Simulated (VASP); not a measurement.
The system is TcS2.

```xyz
3
Lattice="3.1417 -1.9259 0.0000 3.1417 1.9259 0.0000 -0.0031 0.0000 4.4305" Properties=species:S:1:pos:R:3 pbc="T T T"
Tc    0.0000    0.0000    0.0000
S     4.3215    0.0000    1.2800
S     1.9588    0.0000    3.1505
```

The cell comes from a database or a generator and needn't be the stable form of this composition.

Base run:

```yaml
Program: VASP 6.6.1
Functional: PBEsol
Potentials_or_basis: VASP PAW PBE potentials, release 64 (Tc_pv, S)
Cutoff: 520 eV
k_mesh: 6 × 6 × 4
Occupations: gaussian, width 0.05 eV
Spin: collinear spin, ferromagnetic start
Starting_moments: "[0.5, 0.0, 0.0] μB"
```

Its results: pressure -10.0 GPa; site moments Tc +1.75; S -0.01 μB; largest force 1.382 eV/Å.

**Question.** The run is repeated on the same cell with these changes: further incar settings from ALGO = Normal; EDIFF = 1e-06 to ALGO = Fast; EDIFF = 1e-06; NBANDS = 24; fixed moment from none to 4 μB. What comes out?

**Answer.** Pressure 0.9 GPa; site moments Tc +2.85; S +0.27 μB; largest force 1.167 eV/Å.

Caveats: the PAW data sets were made with another functional, which shifts forces and pressure a little; the moment is held away from its start (some runs); the total moment is fixed, so each spin has its own Fermi level (some runs).

Run times: of two timed runs behind this (PBEsol single point; inputs of 3 atoms), the shorter took 51 s of wall time and the longer 63 s, on one MPI rank of Intel Xeon 6975P-C (Granite Rapids). Launch command: `mpirun -np 1 vasp_std > vasp.out`. The hosts were shared, so the times are rough.
